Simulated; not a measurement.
# Energy ranking of ZnB4 structures

Level of theory: DFT PBE, scalar-relativistic, plane waves, PAW. Settings: cutoff 420 eV, Γ-centred meshes spaced at most about 0.3 Å⁻¹, and about 0.25 Å⁻¹ or finer for metals (2π included), Gaussian smearing. No spin polarisation.

Formation energies are uncorrected and refer to the elements' standard structures at the same level.

These are static total energies at zero pressure. Only the structures computed here compete, so a lower one can exist.

Invented guesses were relaxed alike, and ends that match in structure were merged. ΔE counts from the first row. Coordination counts B atoms around Zn (those within 1.25 times the shortest such distance or 1.15 times the sum of covalent radii; a plus sign parts nearer from farther groups; a slash parts the counts of unlike sites). The ends were matched against large subsets of the Crystallography Open Database and the Materials Project, so a missing match doesn't prove that a structure is unreported.

```csv
#,reached from,type and space group,atoms,Å³/atom,coordination,ΔE (meV/atom),gap on mesh (eV),in databases
1,YbGa4 type (C2/m),C2/m (No. 12),5,8.5,Zn 4+8,0,0.00,no match
2,"a relaxed cell, shaken at random and relaxed again",P1 (No. 1),10,10.0,Zn 7/8+2,22,0.00,no match
3,NaGa4 type (I4/mmm),I4/mmm (No. 139),5,7.5,Zn 16,108,0.00,no match
4,random cell,P4/mmm (No. 123),5,9.9,Zn 4,797,0.00,no match
5,SnF4 type (I4/mmm),I4/mmm (No. 139),5,9.9,Zn 6,1302,0.00,no match
6,random cell,Im-3m (No. 229),5,9.5,Zn 8,1376,0.00,no match
7,random cell,Pm-3m (No. 221),5,12.5,Zn 6,2217,0.00,no match
```

The lowest: Space group C2/m (No. 12), monoclinic, a = 5.205 Å, b = 3.500 Å, c = 5.312 Å, β = 118.7°. Zn is surrounded by 4 B at 2.27 Å and 8 B at 2.80–2.82 Å; B on a site of symmetry m is surrounded by 4 B at 1.80 Å and 2 Zn at 2.27 Å; around B on a site of symmetry 2 lie 6 B at 1.75–1.80 Å. Its energy over the elements is +0.43 eV/atom. The separate elements lie lower, so it is unstable against them. An observed structure of this formula, if there is one, may be missing.

```
Zn B
1.0
     2.60244   -1.75023    0.00000
     2.60244    1.75023    0.00000
    -2.55355    0.00000    4.65804
Zn B
1 4
Direct
  0.00000 0.00000 0.00000
  0.65650 0.65650 0.30956
  0.34350 0.34350 0.69044
  0.74996 0.25004 0.50000
  0.25004 0.74996 0.50000
```

The second: Space group P1 (No. 1), triclinic, a = 3.576 Å, b = 3.734 Å, c = 8.345 Å, α = 87.4°, β = 87.5°, γ = 64.1°. Around Zn on its first site lie 7 B at 2.17–2.41 Å; Zn on its second site is surrounded by 8 B at 2.21–2.39 Å and 2 B at 2.67 Å; B on its first site is surrounded by 3 B at 1.64–1.68 Å and 3 Zn at 2.17–2.22 Å; B on its second site is surrounded by 3 B at 1.66–1.71 Å, 2 Zn at 2.21–2.29 Å, 1 B at 2.64 Å and 1 Zn at 2.67 Å; 6 more sites not described. Counting B atoms around Zn, the first has Zn 4+8 and the second has Zn 7/8+2. The first holds B–B nets (shortest 1.75 Å); the second holds B–B bonds in all directions (shortest 1.63 Å). Shaken at random and relaxed again, row 5 falls into row 2, 1.28 eV/atom lower, so it is a saddle point or a shallow minimum. Cells without such a test can be saddle points.

```xyz
10
Lattice="3.5764 0.0000 0.0000 1.6320 3.3580 0.0000 0.3660 0.2438 8.3330" Properties=species:S:1:pos:R:3 pbc="T T T"
Zn    3.2930    3.1160    3.4334
Zn    3.8263    0.5001    8.0270
B     3.4442    0.9297    3.0608
B     2.2997    1.9124    7.0720
B     2.5402    1.0548    1.6992
B     3.5122    1.6035    5.9327
B     3.4950    0.4341    4.6628
B     1.6551    1.4238    0.3539
B     0.7483    1.1351    1.6786
B     1.4258    2.5415    5.7443
```

Some candidate types were left out of the draw beforehand, so a known form may be missing.
